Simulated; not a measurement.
Structure: an ordered 8-atom cell of In4AsN3 on the wurtzite lattice (P3m1), at its r2SCAN minimum. It is trigonal, P3m1 (No. 156); a = 3.693 Å, c = 12.372 Å in the conventional setting, 18.26 Å³ an atom. N has 4 In at 2.19–2.21 Å; N has 4 In at 2.16–2.22 Å; N has 4 In at 2.17–2.21 Å; As has 4 In at 2.53–2.68 Å; In has 4 N at 2.19–2.21 Å; In has 1 N at 2.16 Å and 3 As at 2.53 Å; In has 4 N at 2.17–2.22 Å; In has 3 N at 2.21 Å and 1 As at 2.68 Å.

```
CELL_PARAMETERS angstrom
3.69267 0.00000 0.00000
-1.84633 3.19794 0.00000
0.00000 0.00000 12.37176
ATOMIC_POSITIONS crystal
N 0.66667 0.33333 0.97714
N 0.66667 0.33333 0.52571
N 0.33333 0.66667 0.75205
As 0.33333 0.66667 0.24152
In 0.66667 0.33333 0.80052
In 0.66667 0.33333 0.35143
In 0.33333 0.66667 0.57645
In 0.33333 0.66667 0.02518
```

The questions ask for values computed with an electronic-structure code on this geometry. Note: simulated data, non-magnetic, for a generated structure that need not be the stable one.

Task: Is there a gap with PBE, and of what kind?

Result: With PBE the bands overlap by 0.39 eV (counted from 1, band 41 peaks at Γ–M (0.10 of the way from Γ) and band 42 bottoms out at K–Γ (0.70 of the way from K)): no gap.

Task: What does PBE+SOC give for the gap (12×12×2 mesh)?

Result: PBE+SOC gives no gap: the lowest nominally empty band dips 0.42 eV below the top of the last filled one (its bottom at K–Γ (0.70 of the way from K), the top at Γ–M (0.10 of the way from Γ)), so the cell is a metal or semimetal at this level.

Task: How does the gap change from PBE to r2SCAN (12×12×2)?

Result: r2SCAN gives no gap: the lowest nominally empty band dips 0.49 eV below the top of the last filled one (its bottom at K–Γ (0.70 of the way from K), the top at Γ), so the cell is a metal or semimetal at this level.

Task: What do these levels agree on?

Result: No level opens a gap, but no hybrid is among them, and semilocal functionals can close a real gap.

Only the levels marked +SOC include spin-orbit coupling.

Where an edge lies off the special points, it is a point of the mesh or the k point where a search put PBE's edge or least direct gap, reused for the other functionals, whose own edges may lie a little apart; PBE's own value is read along its path and can be a few hundredths of an eV high.

Cost: 5 timed runs behind this (inputs of 8 atoms) took 17 to 88 s of wall time each (median 72 s), on 4 threads of Arm Neoverse V1. Of these: PBE band structure, 17 s; r2SCAN single point, 18 s; r2SCAN relaxation, 72 s; PBE relaxation, 80 s. Launch command: `dft run input.yaml --threads 4 --pin off --max-ram 6451MiB --backend cpu --events-out ev --progress --plain --runs-dir out`. This isn't a like-for-like benchmark. The hosts were shared, so the times are rough. The program was a development build.
